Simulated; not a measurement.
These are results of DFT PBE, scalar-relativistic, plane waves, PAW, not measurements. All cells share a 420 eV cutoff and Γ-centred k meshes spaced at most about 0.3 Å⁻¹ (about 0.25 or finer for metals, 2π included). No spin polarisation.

Each guess is relaxed in cell and atoms at zero pressure, on a coarse mesh first where it starts far from rest and then on a converged one. The steps can't lower the symmetry of the start, but it can rise. Energies are static (0 K, no zero-point motion).

Two unrelaxed guesses for CsH3:

Guess 1.

```
Cs H
1.0
    -1.92848    1.92848    4.42584
     1.92848   -1.92848    4.42584
     1.92848    1.92848   -4.42584
Cs H
1 3
Direct
  0.00000 0.00000 0.00000
  0.50000 0.50000 0.00000
  0.75000 0.25000 0.50000
  0.25000 0.75000 0.50000
```

Guess 2.

```
Cs H
1.0
     4.21500    0.00000    0.00000
    -2.10750    3.65029    0.00000
     0.00000    0.00000    4.77460
Cs H
1 3
Direct
  0.33333 0.66667 0.00000
  0.00000 0.00000 0.66819
  0.00000 0.00000 0.33181
  0.33333 0.66667 0.50000
```

Question: Do they relax into the same structure? If not, which is lower?

Answer: No. Guess 2 ends lower, by 1.03 eV/atom. Guess 1: I4/mmm at 16.5 Å³/atom → I4/mmm at 18.7 Å³/atom; Guess 2: P-6m2 at 18.4 Å³/atom → P-6m2 at 77.4 Å³/atom. Counting H atoms around Cs (those within 1.25 times the shortest such distance or 1.15 times the sum of covalent radii; a plus sign parts nearer from farther groups), the end of guess 1 has Cs 4+8 and the end of guess 2 has Cs 2. The end of guess 2 holds H–H pairs as short as in free H₂ molecules (shortest 0.75 Å); in the end of guess 1 the shortest H–H distance is 2.67 Å. End of guess 1. Conventional cell: a = 3.779 Å, c = 10.464 Å. Cs is surrounded by 4 H at 2.67 Å and 8 H at 3.23 Å; H on a site of symmetry 4/mmm is surrounded by 4 Cs at 2.67 Å; around H on a site of symmetry -4m2 lie 4 H at 2.67 Å (long contacts). End of guess 2. Conventional cell: a = 7.986 Å, c = 5.604 Å. Cs has 2 H at 2.80 Å; H on a site of symmetry 3m has 1 H at 0.75 Å; H on a site of symmetry -6m2 is surrounded by 2 Cs at 2.80 Å.

Ends held by symmetry can be saddle points. Neither end is the lowest form computed: that has space group Cm (No. 8) and lies 156 meV/atom below the better end. Even the lowest of the cells shown lies +0.10 eV/atom against the elements. No dispersion correction is applied, so the spacing and binding between layers, chains or molecules are poorly described (P-6m2), and this can change margins and order among such cells. With hydrogen, zero-point motion can shift such differences by 10 meV/atom or more. Some candidate types were left out of the draw beforehand, so a known form may be missing.
